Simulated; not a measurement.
An input (plane waves, PAW) for zincblende-structured HgTe that has something wrong with it:

```yaml
crystal:
  lattice:
    - [0.0, 3.314547374, 3.314547374]
    - [3.314547374, 0.0, 3.314547374]
    - [3.314547374, 3.314547374, 0.0]
  atoms:
    - { symbol: Hg, position: [0.0, 0.0, 0.0] }
    - { symbol: Te, position: [0.25, 0.25, 0.25] }
basis:
  ecutwfc: 420
  ecutrho_ratio: 4
kpoints:
  mp_grid: { grid: [10, 10, 10] }
hamiltonian:
  xc: pbe
scf:
  occupations: { method: gaussian, width: 0.05 }
  mixing: { algorithm: broyden, beta: 1.5, ndim: 1, preconditioner: none }
  max_iter: 100
output:
  forces: true
  stress: true
magnetization:
  noncollinear: true
  spin_orbit: true
```

Launched as:
```sh
dft run input.yaml --threads 4 --pin off --max-ram 7168MiB --backend cpu --events-out ev --progress --plain --runs-dir out
```

Question: What is wrong with it?

Answer: Mixing far too strong. Against the sound input: scf.mixing: {"algorithm": "broyden", "beta": 1.5, "ndim": 1, "preconditioner": "none"} (the cap on iterations is only a precaution).

What the program printed:

```
Error: invalid value for `scf.mixing.beta`: must be finite and in (0, 1]; got 1.5
```

The input was refused before any iteration. Cost: 0.02 s on 4 threads of Arm Neoverse V2 (shared host), peak memory 0.031 GiB. The run before the change (PBE with spin–orbit coupling, 420 eV, 10×10×10 mesh) gave:

```tsv
run	P (GPa)	gap on the mesh (eV)	cell moment (μB)	largest force component (eV/Å)
sound	0.0	0 (bands touch)	0.00 (no moment typed)	0.000
```

The start was a prototype's sites filled with these elements; the Crystallography Open Database holds the compound in this structure.

Of that run: At this volume the filled and empty bands only touch, so this is a zero-gap semimetal rather than a metal, and a semilocal functional can cause such a touching.
